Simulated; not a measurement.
## Relaxation of LaSi in the CrB-type structure, step by step

Computed with an electronic-structure code (plane waves, PAW, 420 eV cutoff): PBE, scalar-relativistic, no spin polarisation, 8×8×8 k-mesh, Gaussian smearing of 0.05 eV. The datasets are the program's generated set soft_2.

The start was a prototype's sites filled with these elements. The Crystallography Open Database lists the compound in space group Pnma, so this is a trial structure.

```yaml
crystal:
  lattice:
    - [2.1111384672, -5.5787588936, 0.0]
    - [2.1111384672, 5.5787588936, 0.0]
    - [0.0, 0.0, 4.1604640023]
  atoms:
    - { symbol: La, position: [0.85475, 0.14525, 0.25] }
    - { symbol: La, position: [0.14525, 0.85475, 0.75] }
    - { symbol: Si, position: [0.564, 0.436, 0.25] }
    - { symbol: Si, position: [0.436, 0.564, 0.75] }
basis:
  ecutwfc: 420
  ecutrho_ratio: 4
kpoints:
  mp_grid: { grid: [8, 8, 8] }
hamiltonian:
  xc: pbe
scf:
  occupations: { method: gaussian, width: 0.05 }
output:
  forces: true
  stress: true
  eigenvalues: true
relax:
  f_tol: 0.01
  max_steps: 60
  cell: { stress_tol: 0.04 }
```

Launched as:
```sh
dft run input.yaml --threads 2 --pin off --max-ram 2662MiB --backend cpu --events-out ev --progress --plain --runs-dir out
```

Positions (Å) and forces (eV/Å) at the first step:

```xyz
4
Lattice="2.111 -5.579 0.000 2.111 5.579 0.000 0.000 0.000 4.160" Properties=species:S:1:pos:R:3:forces:R:3 pbc="T T T"
La    2.111   -3.958    1.040    0.000   -0.034    0.000
La    2.111    3.958    3.120    0.000    0.034    0.000
Si    2.111   -0.714    1.040    0.000   -0.102    0.000
Si    2.111    0.714    3.120    0.000    0.102    0.000
```

Q: Where does the relaxation end?

A: After 8 further evaluations the energy is 47.5 meV/atom lower and the largest force component 0.000 eV/Å; space group Cmcm.
```xyz
4
Lattice="2.289 -5.635 0.000 2.289 5.635 0.000 0.000 0.000 3.988" Properties=species:S:1:pos:R:3 pbc="T T T"
La    2.289   -4.052    0.997
La    2.289    4.052    2.991
Si    2.289   -0.767    0.997
Si    2.289    0.767    2.991
```

The course:

```
step  E − E(end) (meV/atom)  largest force component (eV/Å)  P (GPa)  a (Å)  b (Å)  c (Å)  accepted
   1                  47.55                           0.102     3.12  5.965  5.965  4.160       yes
   2                   9.40                           0.109    -0.57  6.118  6.118  4.096       yes
   3                   2.62                           0.208     0.16  6.109  6.109  3.958       yes
   4                   0.39                           0.007    -0.01  6.091  6.091  3.987       yes
   5                   0.35                           0.009     0.01  6.084  6.084  3.989       yes
   6                   0.01                           0.009     0.03  6.084  6.084  3.989       yes
   7                   0.01                           0.009    -0.03  6.084  6.084  3.988       yes
   8                   0.00                           0.000     0.00  6.082  6.082  3.988       yes
   9                   0.00                           0.000     0.00  6.082  6.082  3.988       yes
```

Late in the path the plane-wave basis is renewed for the changed cell, which shifts energy and pressure at the same geometry (Pulay error), so rows before the renewal hold an offset.

Step 4 in full:

```xyz
4
Lattice="2.284 -5.647 0.000 2.284 5.647 0.000 0.000 0.000 3.987" Properties=species:S:1:pos:R:3:forces:R:3 pbc="T T T"
La    2.284   -4.060    0.997    0.000    0.000    0.000
La    2.284    4.060    2.991    0.000    0.000    0.000
Si    2.284   -0.766    0.997    0.000   -0.007    0.000
Si    2.284    0.766    2.991    0.000    0.007    0.000
```

It ran for 68 s on 2 threads of Arm Neoverse V2, with other jobs on the host, peak memory 0.52 GiB.

Spin–orbit coupling, which matters for such heavy elements, is left out.
